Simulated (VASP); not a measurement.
# H (Pm-3m) in VASP: further runs, part 3 of 3

VASP 6.6.1.

### 4 Relaxation of cell and atoms, PBE (cell and atoms relaxed from a first guess)

Contents of INCAR:

```
SYSTEM = H
ALGO = Normal
EDIFF = 1E-6
EDIFFG = -0.005
ENCUT = 600
GGA = PE
IBRION = 2
ISIF = 3
ISMEAR = -1
LASPH = .TRUE.
LCHARG = .FALSE.
LREAL = .FALSE.
LWAVE = .FALSE.
NELM = 80
NSW = 100
PREC = Accurate
SIGMA = 0.08
```

Contents of KPOINTS:

```
k-points
0
G
  16 16 16
  0 0 0
```

Contents of POSCAR:

```
H
1.0
    2.2322827293      0.0000000000      0.0000000000
    0.0000000000      2.2322827293      0.0000000000
    0.0000000000      0.0000000000      2.2322827293
H
1
Direct
    0.0000000000      0.0000000000      0.0000000000
```

Potentials or basis: VASP PAW PBE potentials, release 64 (H).

Command:

```console
> cat potpaw_PBE.64/H/POTCAR > POTCAR
> mpirun -np 1 vasp_std > vasp.out
```

OUTCAR:

```text
SYSTEM = H
   EDIFF = 1E-6
   EDIFFG = -0.005
   ENCUT = 600
   GGA = PE
   IBRION = 2
   ISIF = 3
   ISMEAR = -1
   LASPH = .TRUE.
   LREAL = .FALSE.
   NELM = 80
   NSW = 100
   PREC = Accurate

 ion  position               nearest neighbor table
   1  0.000  0.000  0.000-

  LATTYP: Found a simple cubic cell.
 ALAT       =     2.2322827293

  Lattice vectors:

 A1 = (   2.2322827293,   0.0000000000,   0.0000000000)
 A2 = (   0.0000000000,   2.2322827293,   0.0000000000)
 A3 = (   0.0000000000,   0.0000000000,   2.2322827293)

Analysis of symmetry for initial positions (statically):
=====================================================================
 Subroutine PRICEL returns:
 Original cell was already a primitive cell.

 Routine SETGRP: Setting up the symmetry group for a
 simple cubic supercell.

 Subroutine GETGRP returns: Found 48 space group operations
 (whereof 48 operations were pure point group operations)
 out of a pool of 48 trial point group operations.

The static configuration has the point symmetry O_h .

Analysis of symmetry for dynamics (positions and initial velocities):
=====================================================================
 Subroutine PRICEL returns:
 Original cell was already a primitive cell.

 Routine SETGRP: Setting up the symmetry group for a
 simple cubic supercell.

 Subroutine GETGRP returns: Found 48 space group operations
 (whereof 48 operations were pure point group operations)
 out of a pool of 48 trial point group operations.

The dynamic configuration has the point symmetry O_h .

 Subroutine INISYM returns: Found 48 space group operations
 (whereof 48 operations are pure point group operations),
 and found     1 'primitive' translations

----------------------------------------------------------------------------------------

[... 106 lines left out ...]
   EFERMI_NEDOS =   21; number of points for ismear=-14 and -15
   IALGO  =     38    algorithm
   IMIX   =      4    mixing-type and parameters
     AMIX     =   0.40;   BMIX     =  1.00
     AMIX_MAG =   1.60;   BMIX_MAG =  1.00
  volume/ion in A,a.u.               =      11.12        75.07
  Fermi-wavevector in a.u.,A,eV,Ry     =   0.733374  1.385876  7.317727  0.537838
  Thomas-Fermi vector in A             =   1.826067
   LORBIT       =      0    0 simple, 1 ext, 2 COOP (PROOUT), +10 PAW based schemes
   GGA     = PE    functional components
   LHFCALC =     F    Hartree Fock is set to
   AEXX    =    0.0000 exact exchange contribution
   IVDW    =     0    specifies the selected vdW correction
   LEPSILON=     F    determine dielectric tensor
   LRPA    =     F    only Hartree local field effects (RPA)
 conjugate gradient relaxation of ions
 non-spin polarized calculation
  energy-cutoff  :      600.00
  volume of cell :       11.12
 maximum number of plane-waves:       384
 NGX is ok and might be reduce to    18
   NGX =  9   NGY =  9   NGZ =  9

--------------------------------------- Ionic step        1  -------------------------------------------

 number of electron       1.0000000 magnetization

 Free energy of the ion-electron system (eV)
  ---------------------------------------------------
  ext. energy  EPLUGINS =         0.00000000
  ---------------------------------------------------
  free energy    TOTEN  =        -1.37070798 eV

  energy without entropy =       -1.36482028  energy(sigma->0) =       -1.36776413

------------------------ aborting loop because EDIFF is reached ----------------------------------------

  FORCE on cell =-STRESS in cart. coord.  units (eV):
  Direction    XX          YY          ZZ          XY          YZ          ZX
  --------------------------------------------------------------------------------------
  -------------------------------------------------------------------------------------
  Total       -1.0125269     -1.0125269     -1.0125269      0.0000000     -0.0000000      0.0000000
  in kB     -145.8376141   -145.8376141   -145.8376141      0.0000000     -0.0000000      0.0000000
  external PRESSURE =    -145.8376141 kB  Pullay stress =       0.0000000 kB
[... 437 lines left out ...]
 k-point    24 :       0.5000    0.1250    0.0000
  band No.  band energies     occupation
      1       2.4021      1.99998
      2      11.6831      0.00000
      3      61.9850      0.00000
      4      70.9336      0.00000

 [... further k-points ...]

[... ionic steps 4 to 8 ...]

--------------------------------------- Ionic step        9  -------------------------------------------

 number of electron       1.0000000 magnetization

------------------------ aborting loop because EDIFF is reached ----------------------------------------
[... 65 lines left out ...]
--------------------------------------- Ionic step       11  -------------------------------------------

 number of electron       1.0000000 magnetization

 Free energy of the ion-electron system (eV)
  ---------------------------------------------------
  ext. energy  EPLUGINS =         0.00000000
  ---------------------------------------------------
  free energy    TOTEN  =        -2.29446887 eV

  energy without entropy =       -2.29206771  energy(sigma->0) =       -2.29326829

 E-fermi :   2.0742     XC(G=0): -10.8817

 val. band max:        1.9327443850   @ k =   0.4375   0.1875   0.1250
 cond. band min:       2.1568429827   @ k =   0.5000   0.1250   0.1250
 fundamental gap:      0.2240985976
 Fermi energy:         2.0741825419
[... 196 lines left out ...]
  FREE ENERGIE OF THE ION-ELECTRON SYSTEM (eV)
  ---------------------------------------------------
  free  energy   TOTEN  =        -2.2944688675 eV

  energy  without entropy=       -2.2920677135  energy(sigma->0) =       -2.29326829

 reached required accuracy - stopping structural energy minimisation
```

OSZICAR:

```text
N       E                     dE             d eps       ncg     rms          rms(c)
DAV:   1    -0.130358934815E+01   -0.13036E+01   -0.13365E+02  1340   0.930E+01
DAV:   2    -0.137043027598E+01   -0.66841E-01   -0.66434E-01  1712   0.601E+00
DAV:   3    -0.137050440082E+01   -0.74125E-04   -0.74122E-04  1540   0.200E-01
[... 70 lines left out ...]
  10 F= -.22943806E+01 E0= -.22931877E+01  d E =-.630708E-03
       N       E                     dE             d eps       ncg     rms          rms(c)
DAV:   1    -0.229446691125E+01   -0.86307E-04   -0.68478E-04  1320   0.235E-01    0.163E-02
DAV:   2    -0.229446812806E+01   -0.12168E-05   -0.28882E-07  1240   0.853E-03    0.102E-02
DAV:   3    -0.229446886746E+01   -0.73940E-06   -0.35674E-07   812   0.659E-03
  11 F= -.22944689E+01 E0= -.22932683E+01  d E =-.718967E-03
```

CONTCAR:

```text
H
   1.00000000000000
     1.4564056903002915   -0.0000000000000000   -0.0000000000000000
    -0.0000000000000000    1.4564056903002918    0.0000000000000001
    -0.0000000000000000   -0.0000000000000001    1.4564056903002918
  H
     1
Direct
     0.0000000000000000    0.0000000000000000    0.0000000000000000

  0.00000000E+00  0.00000000E+00  0.00000000E+00
```

Wall time 10 s (1 thread of Intel Xeon 6975P-C (Granite Rapids), shared host); peak memory 0.12 GiB.

Results:

```yaml
Free_energy: -2.2945 eV
Relaxed_volume: 3.09 Å³/atom
Relaxed_cell: a = 1.456 Å, b = 1.456 Å, c = 1.456 Å, α = 90.00°, β = 90.00°, γ = 90.00°
Space_group_after_relaxing_to_0.05_Å: Pm-3m (No. 221)
Energy_gained_by_relaxing: 923.8 meV/atom
Ionic_steps: 11
Pressure_after_relaxing: 0.0 GPa
Band_gap_on_the_k_mesh: none (metal or under the smearing width)
```

The path:
```csv
step,energy change (eV),largest force (eV/Å),pressure (GPa),volume (Å³)
1,0.0000,0.0000,-14.58,11.12
2,-0.1523,0.0000,-16.93,9.57
3,-0.6255,0.0000,-22.66,5.79
4,-0.2180,0.0000,238.43,1.49
5,-0.8366,0.0000,-19.29,4.25
6,-0.8973,0.0000,20.94,2.64
7,-0.9220,0.0000,-4.03,3.22
8,-0.9237,0.0000,-0.51,3.11
9,-0.9230,0.0000,2.86,3.01
10,-0.9237,0.0000,0.98,3.06
11,-0.9238,0.0000,0.02,3.09
```

Final structure:
```
CELL_PARAMETERS angstrom
1.45641 0.00000 0.00000
0.00000 1.45641 0.00000
0.00000 0.00000 1.45641
ATOMIC_POSITIONS crystal
H 0.00000 0.00000 0.00000
```

Levels at points of the mesh, in eV from the Fermi level:
```tsv
k point	band 1	band 2
(0.00, 0.00, 0.00)	-15.52	46.07
(0.50, 0.00, 0.00)	-1.96	6.96
(0.50, 0.50, 0.00)	9.96	23.09
(0.50, 0.50, 0.50)	20.10	38.73
```

Caveat: the volume moved by over 15 % at a fixed basis, so the end points are rough.

### 5 Summary

```tsv
task	cell	cutoff (eV)	gap on the mesh (eV)	pressure (GPa)
single point	as given	520	none	-0.5
single point	volume scaled by 1.02	520	none	-2.4
relaxation of cell and atoms	relaxed from: cell and atoms relaxed from a first guess	600	none	0.0
```

Alike in all rows: level PBE; potentials or basis VASP PAW PBE potentials, release 64 (H); no spin polarisation; k mesh 16 × 16 × 16; smearing fermi-dirac 0.08 eV.

Caveats: the volume moved by over 15 % at a fixed basis, so the end points are rough (some runs).

Total energies depend on the potentials used, so only differences within one code and one set of settings carry meaning.
